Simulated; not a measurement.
MgSe, CsCl type, relaxed with r2SCAN, was run under altered settings. All numbers are computed, without spin polarisation but where a row says otherwise.

```
CELL_PARAMETERS angstrom
3.42987 0.00000 0.00000
0.00000 3.42987 0.00000
0.00000 0.00000 3.42987
ATOMIC_POSITIONS crystal
Mg 0.00000 0.00000 0.00000
Se 0.50000 0.50000 0.50000
```

The base run's other keys:
```yaml
kpoints:
  mp_grid: { grid: [4, 4, 4] }
hamiltonian:
  xc: hse06
scf:
  occupations: { method: fermi_dirac, width: 0.02 }
  n_extra_bands: 4
```

It takes 17 iterations with 751 plane waves at 420 eV and 10 k points, and leaves a mean stress of +0.09 GPa. The gap over this mesh is 0.465 eV. It ran on 4 threads of Arm Neoverse N1, on a shared host.

Outcomes, with energy and stress as changes against the base:
```csv
setting,outcome,ΔF (meV/atom),Δ mean stress (GPa),gap on the mesh (eV),iterations,wall time
hamiltonian.xc: pbe0,converged,–,0.0,1.004,21,8.2 s
"PBE hybrid, exx coeff 0.5, omega 0.2078 1/Å","converged, warned",–,-1.4,0.382,25,9.7 s
"PBE hybrid, exx coeff 0.5, unscreened","converged, warned",–,-0.1,1.230,43,20 s
"PBE hybrid, exx coeff 0.3, omega 0.2078 1/Å",converged,–,-0.3,0.533,18,7.9 s
basis.ecutwfc: 300,"converged, warned",+22,0.0,0.470,18,5.8 s
```
A dash marks a value that wasn't obtained or can't be compared. Stress is positive in compression. The base took 7.8 s.

- hamiltonian.xc: pbe0. The mean stress moves by 0.0 GPa and the gap on the mesh by +0.538 eV (to 1.004). It's another functional on the same cell, so totals aren't comparable.
- PBE hybrid, exx coeff 0.5, omega 0.2078 1/Å. That is 50 % exact exchange, screened with ω = 0.2078 1/Å, against HSE06's 25 % screened at 0.208 1/Å. The mean stress moves by -1.4 GPa and the gap on the mesh by -0.083 eV (to 0.382). Totals of different functionals aren't comparable. Warned: doubtful frontier gap.
- PBE hybrid, exx coeff 0.5, unscreened. That is 50 % exact exchange, at all ranges, against HSE06's 25 % screened at 0.208 1/Å. The mean stress moves by -0.1 GPa and the gap on the mesh by +0.765 eV (to 1.230). Totals of different functionals aren't comparable. Warned: frontier gap under zero transfer term shift.
- PBE hybrid, exx coeff 0.3, omega 0.2078 1/Å. That is 30 % exact exchange, screened with ω = 0.2078 1/Å, against HSE06's 25 % screened at 0.208 1/Å. The mean stress moves by -0.3 GPa and the gap on the mesh by +0.068 eV (to 0.533). Totals of different functionals aren't comparable.
- basis.ecutwfc: 300. 461 plane waves in place of 751. The free energy moves by +22 meV an atom, the mean stress by 0.0 GPa and the gap on the mesh by +0.005 eV (to 0.470). The basis is too small: these are errors of the cutoff. Warned: cutoff below recommended.

The runs are scalar-relativistic, without spin-orbit coupling.

The stress of a hybrid is loosely converged in these runs.

The meshes of the hybrids are coarse, so their gaps aren't converged to the digits shown.
